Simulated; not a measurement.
The cell is an ordered 6-atom cell of Al2GaN3 on the zincblende lattice (P3m1); cell and atoms were relaxed with r2SCAN. It is trigonal, P3m1 (No. 156); conventional cell a = 3.120 Å, c = 7.644 Å, 10.74 Å³ an atom. Al is surrounded by 4 N at 1.88–1.90 Å; Al is surrounded by 4 N at 1.89–1.90 Å; Ga is surrounded by 4 N at 1.93–1.96 Å; N is surrounded by 4 Al at 1.89–1.90 Å; N is surrounded by 3 Al at 1.90 Å and 1 Ga at 1.96 Å; N is surrounded by 1 Al at 1.88 Å and 3 Ga at 1.93 Å.

```cif
data_structure
_symmetry_space_group_name_H-M 'P3m1'
_symmetry_Int_Tables_number 156
_cell_length_a 3.1203
_cell_length_b 3.1203
_cell_length_c 7.6444
_cell_angle_alpha 90.000
_cell_angle_beta 90.000
_cell_angle_gamma 120.000
_cell_volume 64.46
loop_
_atom_site_label
_atom_site_type_symbol
_atom_site_symmetry_multiplicity
_atom_site_Wyckoff_symbol
_atom_site_fract_x
_atom_site_fract_y
_atom_site_fract_z
_atom_site_occupancy
Al1 Al 1 a 0.00000 0.00000 0.99738 1
Al2 Al 1 c 0.66667 0.33333 0.66882 1
Ga1 Ga 1 b 0.33333 0.66667 0.33378 1
N1 N 1 c 0.66667 0.33333 0.91666 1
N2 N 1 b 0.33333 0.66667 0.58969 1
N3 N 1 a 0.00000 0.00000 0.24366 1
```

4 runs of a PAW code on this cell differ in the functional (and in the settings that go with it). Levels are in eV from each run's valence top; v1 is the last filled band, c1 the first empty one.

Run A, mean stress -0.5 GPa (compression positive):

| point | v2 | v1 | c1 | c2 |
| --- | --- | --- | --- | --- |
| Γ | 0.00 | 0.00 | 5.04 | 7.88 |
| M | -1.54 | -1.33 | 4.98 | 8.66 |
| K | -1.71 | -1.66 | 7.65 | 7.70 |
| A | -0.04 | -0.04 | 6.33 | 6.90 |
| L | -1.01 | -0.97 | 6.19 | 6.60 |
| H | -2.35 | -2.29 | 8.11 | 8.40 |

Run B, mean stress -0.4 GPa (compression positive):

| point | v2 | v1 | c1 | c2 |
| --- | --- | --- | --- | --- |
| Γ | 0.00 | 0.00 | 4.32 | 7.14 |
| M | -1.52 | -1.32 | 4.25 | 7.91 |
| K | -1.70 | -1.65 | 6.90 | 6.95 |
| A | -0.03 | -0.03 | 5.59 | 6.16 |
| L | -1.00 | -0.96 | 5.45 | 5.85 |
| H | -2.33 | -2.26 | 7.36 | 7.64 |

Run C, mean stress 0.0 GPa (compression positive):

| point | v2 | v1 | c1 | c2 |
| --- | --- | --- | --- | --- |
| Γ | 0.00 | 0.00 | 3.54 | 6.32 |
| M | -1.45 | -1.25 | 3.62 | 7.06 |
| K | -1.65 | -1.56 | 6.17 | 6.27 |
| A | -0.03 | -0.03 | 4.72 | 5.43 |
| L | -0.95 | -0.91 | 4.80 | 5.16 |
| H | -2.24 | -2.15 | 6.65 | 6.89 |

Run D, mean stress +5.2 GPa (compression positive):

| point | v2 | v1 | c1 | c2 |
| --- | --- | --- | --- | --- |
| Γ | 0.00 | 0.00 | 3.01 | 5.68 |
| M | -1.39 | -1.21 | 3.10 | 6.43 |
| K | -1.60 | -1.50 | 5.55 | 5.62 |
| A | -0.03 | -0.03 | 4.21 | 4.81 |
| L | -0.91 | -0.87 | 4.21 | 4.63 |
| H | -2.18 | -2.09 | 6.00 | 6.33 |

Q: Match the runs to PBE, r2SCAN, HSE06, PBE0.

A: A is PBE0, B is HSE06, C is r2SCAN, D is PBE. In order of the gap: PBE 3.01, r2SCAN 3.54, HSE06 4.25, PBE0 4.98 eV. The stress vanishes for r2SCAN, which relaxed the cell.

No spin polarisation and no zero-point or thermal motion; the cell was built from a prototype and may be hypothetical.

Spin-orbit coupling is left out.

The program warns that its thresholds are loose for a hybrid's stress.

The meshes of the hybrids are coarse, so their gaps aren't converged to the digits shown.

Wall-clock times with 6 atoms in the input: PBE band structure, 5.7 s; r2SCAN single point, 7.8 s; r2SCAN relaxation, 31 s; PBE relaxation, 35 s; HSE06 single point, 40 s; PBE0 single point, 42 s. They ran on 4 threads of Arm Neoverse V1. Launch command: `dft run input.yaml --threads 4 --pin off --max-ram 6451MiB --backend cpu --events-out ev --progress --plain --runs-dir out`. The times give a sense of scale, and aren't a controlled comparison. The hosts were shared, so the times are rough. The program was a development build.
